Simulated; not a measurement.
A relaxed cell of SnGe is given with its symmetry left out. The cell was found from a structure generator's guess, not taken from experiment.

Level of theory: DFT PBE, scalar-relativistic, plane waves, PAW. Cutoff 420 eV, Γ-centred mesh, Gaussian smearing, no spin polarisation.

```yaml
crystal:
  lattice:
    - [3.34110, 0.00000, 0.00000]
    - [0.00000, 3.66138, 0.00000]
    - [0.00000, 0.00000, 3.83379]
  atoms:
    - { symbol: Sn, position: [0.50000, 0.50000, 0.50000] }
    - { symbol: Ge, position: [0.00000, 0.00000, 0.00000] }
```

Formation energies are uncorrected and refer to the elements' standard structures at the same level. The references include grey tin.

Task: What space group does it have?

Result: Pmmm (No. 47), with Sn and Ge ordered on bcc sites. Conventional cell: a = 3.341 Å, b = 3.661 Å, c = 3.834 Å. Sn has 8 Ge at 3.13 Å, 2 Sn at 3.34 Å and 4 Sn at 3.66–3.83 Å; Ge has 8 Sn at 3.13 Å, 2 Ge at 3.34 Å and 4 Ge at 3.66–3.83 Å.

Task: How far does it lie from the elements in energy?

Result: +0.21 eV/atom. It can't be a ground state, since the elements alone are lower.

Task: Is it a metal?

Result: Yes, bands cross the Fermi level on the 18×16×12 mesh.

The last run used an 18×16×12 mesh (in the run's order of axes) for its 2-atom cell and Gaussian smearing of 0.10 eV. A structure relaxed within its symmetry needn't be a true minimum. Another cell of SnGe relaxed alike, in I-4m2, lies 46 meV/atom lower, so this cell isn't the stable form at this level.

Wall time of the runs with 2 atoms in the input, where recorded: PBE single point, 4.9 s; PBE cell relaxation (2 runs), 6.2 to 8.5 min each. They ran on one thread of AMD EPYC (Zen 3). Launch command: `dft run input.yaml --threads 1 --pin off --max-ram 2560MiB --backend cpu --events-out ev --progress --plain --runs-dir out`. The times give a sense of scale, and aren't a controlled comparison. The hosts were shared, so the times are rough. The program was a development build.
